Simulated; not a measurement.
The calculation used an electronic-structure code, DFT PBE, scalar-relativistic, plane waves, PAW. All cells share a 420 eV cutoff and Γ-centred k meshes spaced at most about 0.3 Å⁻¹ (about 0.25 or finer for metals, 2π included). Cells run with spin keep no moment; the others have no spin polarisation.

These are static total energies at zero pressure.

Task: Order these relaxed structures of NbAg₃Te₃ by energy, lowest first, with the energy over the lowest of them.
A.

```
Nb Ag Te
1.0
     5.15494    0.00000    0.00000
    -2.57747    4.46431    0.00000
     0.00000    0.00000    8.39119
Nb Ag Te
1 3 3
Direct
  0.00000 0.00000 0.56078
  0.33333 0.66667 0.18164
  0.66667 0.33333 0.18164
  0.00000 0.00000 0.20420
  0.00000 0.00000 0.87114
  0.33333 0.66667 0.52748
  0.66667 0.33333 0.52748
```

B.

```
Nb Ag Te
1.0
     3.35373    0.00000    0.00000
     0.00000    5.40675    0.00000
     0.00000    0.00000   10.49731
Nb Ag Te
1 3 3
Direct
  0.50000 0.00000 0.00000
  0.00000 0.50000 0.72330
  0.00000 0.50000 0.27670
  0.00000 0.50000 0.00000
  0.50000 0.50000 0.50000
  0.00000 0.00000 0.20999
  0.00000 0.00000 0.79001
```

C.

```
Nb Ag Te
1.0
     5.18797    0.00000    0.00000
     0.00000    5.18797    0.00000
     0.00000    0.00000    6.30662
Nb Ag Te
1 3 3
Direct
  0.50000 0.50000 0.10874
  0.50000 0.00000 0.40196
  0.00000 0.50000 0.40196
  0.50000 0.50000 0.58719
  0.00000 0.00000 0.60834
  0.50000 0.00000 0.95429
  0.00000 0.50000 0.95429
```

Result: B (0 meV/atom), C (11 meV/atom), A (103 meV/atom). Forms: B Pmmm; C P4mm; A P6mm. Counting Te atoms around Ag and Nb (those within 1.25 times the shortest such distance or 1.15 times the sum of covalent radii; a plus sign parts nearer from farther groups; the shortest distance is added where it exceeds 1.18 times the sum of covalent radii; a slash parts the counts of unlike sites): B has Nb 4, Ag 4/4 from 3.5 Å; C has Nb 4, Ag 3+1/8 from 3.5 Å; A has Nb 1+6, Ag 1. A holds Te–Te nets (shortest 2.98 Å) (bonds between like non-metal atoms; other contacts aren't counted). All come from invented guesses. The lowest form computed isn't among them: it has space group R3m (No. 160), 25.3 Å³/atom and lies 61 meV/atom below the best shown. Even the lowest of the cells shown lies +0.13 eV/atom against the elements.

The k mesh leaves some 4 meV/atom of noise in the energy of each metallic cell. These runs have no spin–orbit coupling, which can matter for Te. Cells relaxed within their symmetry can be saddle points. Some structure types and database cells were kept out of the candidates from the start, so a known form may be missing.
